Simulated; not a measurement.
SiF as a chair-type functionalised monolayer: a single-point calculation (PBE). The cell was relaxed with r2SCAN and then strained (uniaxial -1.0 % along y, other directions held), with the atoms relaxed again with r2SCAN; k points keep the names of the unstrained zone.

Input (YAML):
```yaml
crystal:
  lattice:
    - [3.9279513547, 0.0, 0.0]
    - [-1.9639756774, 3.3676886014, 0.0]
    - [0.0, 0.0, 31.2512]
  atoms:
    - { symbol: Si, position: [0.332834969, 0.6656699381, 0.3314354792] }
    - { symbol: Si, position: [0.667165031, 0.3343300619, 0.3085399458] }
    - { symbol: F, position: [0.332522756, 0.665045512, 0.3829156394] }
    - { symbol: F, position: [0.667477244, 0.334954488, 0.2570597856] }
  periodic: [true, true, false]
kpoints:
  mp_grid: { grid: [12, 12, 1] }
  band_path:
    path: [[0.0, 0.0, 0.0], [0.5, 0.0, 0.0], [0.3333333333, 0.3333333333, 0.0]]
    npoints: 1
hamiltonian:
  xc: pbe
scf:
  occupations: { method: fermi_dirac, width: 0.02 }
  n_extra_bands: 5
output:
  forces: true
  stress: true
  eigenvalues: true
```

Command: `dft run input.yaml --threads 4 --pin off --max-ram 5529MiB --backend cpu --events-out ev --progress --plain --runs-dir out`. Wall time 7 s on 4 threads of Arm Neoverse V1, with other jobs on the host, load about 0.7 per core; peak host memory 0.74 GiB.

Main lines of the log:
```
scf.n_extra_bands = 5 over 11 filled bands (N_el = 22.0): the run solves 16 bands
Pseudopotential: Si, paw, valence charge 4, recommended cutoff 420 eV (normal)
Pseudopotential: F, paw, valence charge 7, recommended cutoff 420 eV (normal)
Functional definition: PBE
Crystal: 4 atoms, lattice volume = 413.395 Å³
Basis set: ecut = 420 eV, 8205 PW (Γ)
Symmetry: 4 space group operations
Space group: C2/m (ITA 12)
k-points: 43 of 144
NSCF: frozen V_eff on 3 k-points
SCF converged after 6 iterations
Free energy (F): -2889.573814 eV
Fermi energy:    -5.974845 eV
--- Forces (eV/Å), atoms counted from 1 ---
  atom   1  Si      0.00000    -0.00220    -0.44796
  atom   2  Si      0.00000      0.00220      0.44796
  atom   3  F       0.00000    -0.00112      0.57136
  atom   4  F       0.00000      0.00112    -0.57136
--- 2D stress c σ (N/m, compression-positive) ---
        0.840958       0.000000       0.000000
        0.000000       1.251621       0.000000
        0.000000       0.000000       0.000000
  P = ½ c Tr σ = 1.0463 N/m
```

The file bands.tsv (bands near the Fermi energy, numbered from 0, rounded):
```tsv
# k_distance	band_6	band_7	band_8	band_9	band_10	band_11	band_12	band_13	band_14
# fermi_ev = -5.974845
# [0, 0, 0] at k_distance = 0.000000
# [0.5, 0, 0] at k_distance = 0.925876
# [0.3333333333, 0.3333333333, 0] at k_distance = 1.463123
# levels_relative_to = fermi_ev
0.000	-5.677	-5.543	-5.538	-0.340	-0.269	0.269	3.378	3.424	3.676
0.926	-5.879	-5.592	-5.182	-4.378	-1.445	1.393	3.598	4.312	7.959
1.463	-6.339	-5.760	-4.710	-4.695	-2.921	4.078	4.113	5.819	5.923
```
In order the rows are Γ, M, K.

With PBE the gap is 0.54 eV and direct, at Γ. The gap is the least over the mesh and the extra points. The mean in-plane stress at these positions is +1.05 N/m, compression counted positive. The largest force is 0.57 eV/Å.

Simulation only: spin-unpolarised, and no claim that this is the phase found in nature.
